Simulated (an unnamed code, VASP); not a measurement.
Cr in VASP and in the unnamed code

```xyz
3
Lattice="4.1453 0.0000 0.0000 -2.0726 3.5899 0.0000 0.0000 0.0000 2.2461" Properties=species:S:1:pos:R:3 pbc="T T T"
Cr    4.1453    0.0000    0.0000
Cr    0.0000    2.3933    1.1230
Cr    2.0726    1.1966    1.1230
```

Alike in both runs: task single point; functional RPBE; k mesh 10 × 10 × 15; occupations fermi-dirac, width 0.1 eV; no spin polarisation.

|  | VASP | unnamed code |
| --- | --- | --- |
| version | VASP 6.6.1 | unnamed code |
| potentials or method | VASP PAW PBE potentials, release 64 (Cr_pv) | plane waves (420 eV) with PAW, scalar-relativistic |
| plane-wave cutoff (eV) | 520 | 420 |
| valence electrons in the cell | 36 | 42 |

|  | VASP | unnamed code | unnamed code less VASP |
| --- | --- | --- | --- |
| pressure (GPa) | 21.8 | 22.0 | +0.25 |
| largest component of the traceless stress (GPa) | 1.47 | 1.38 | -0.087 |

The two sets of potentials don't hold the same shells in valence.

Caveats: so large a pressure means that the cell lies far from this level's equilibrium, or that cutoff or potentials fall short (VASP); the potentials were made for another functional, which shifts forces and pressure (VASP); the run has no spin polarisation. Spin polarisation is off, so any magnetic state and its effect on volume and gap are missing.

Time and hardware:

- unnamed code: 1.2 s of wall time on 2 threads of an Intel Xeon 6975P-C (Granite Rapids).

Each run was timed once on a host shared with other jobs, which can slow it. A run may also have computed things that aren't shown. The unnamed code was a development build.
